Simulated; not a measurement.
# ZrHBr and its competing phases

Method: DFT PBE, scalar-relativistic, plane waves, PAW. All cells share a 420 eV cutoff and Γ-centred k meshes spaced about 0.3 Å⁻¹ or finer (0.25 for metals, 2π included). No spin polarisation.

Energies over the elements count from the elements' standard structures at the same level (H₂ as a molecule), with no fitted energy shifts. The references include crystalline Br.

All energies are static (0 K, no zero-point motion). Weakly bound directions are ill-defined at this level, which has no dispersion term (ZrHBr R-3m, ZrBr3 P6_3/mcm, ZrBr R-3m). The reference form of Br is held partly by dispersion forces, which this level lacks. With hydrogen, zero-point motion can shift formation energies by some tens of meV/atom.

The competitors are the elements and 7 reference phases of this chemical system (from databases or known types: HBr, Zr2HBr2, ZrBr, ZrBr3, ZrBr4, ZrH, ZrH2), relaxed at the same level; other known phases may be missing.

The candidate was reached from: ZrNCl type (R-3m).

```
Zr H Br
1.0
     1.71510    0.99021   10.98944
    -1.71510    0.99021   10.98944
     0.00000   -1.98042   10.98944
Zr H Br
2 2 2
Direct
  0.12248 0.12248 0.12248
  0.87752 0.87752 0.87752
  0.18714 0.18714 0.18714
  0.81286 0.81286 0.81286
  0.39838 0.39838 0.39838
  0.60162 0.60162 0.60162
```

The lowest competing mixture at this composition:

| phase | space group | source | share of atoms | ΔE_f (eV/atom) |
| --- | --- | --- | --- | --- |
| ZrBr3 | P6_3/mcm (No. 193) | Materials Project | 0.3333 | -1.416 |
| ZrBr | R-3m (No. 166) | Materials Project | 0.1667 | -1.016 |
| ZrH2 | I4/mmm (No. 139) | COD | 0.5000 | -0.575 |

Q: What are the hull's energy here, the candidate's formation energy and its margin?

A: The hull lies at -0.929 eV/atom, the weighted sum of the last column. The candidate has -0.879 eV/atom, which is 50 meV/atom above it. It is metastable at best. Phonons aren't part of this comparison.
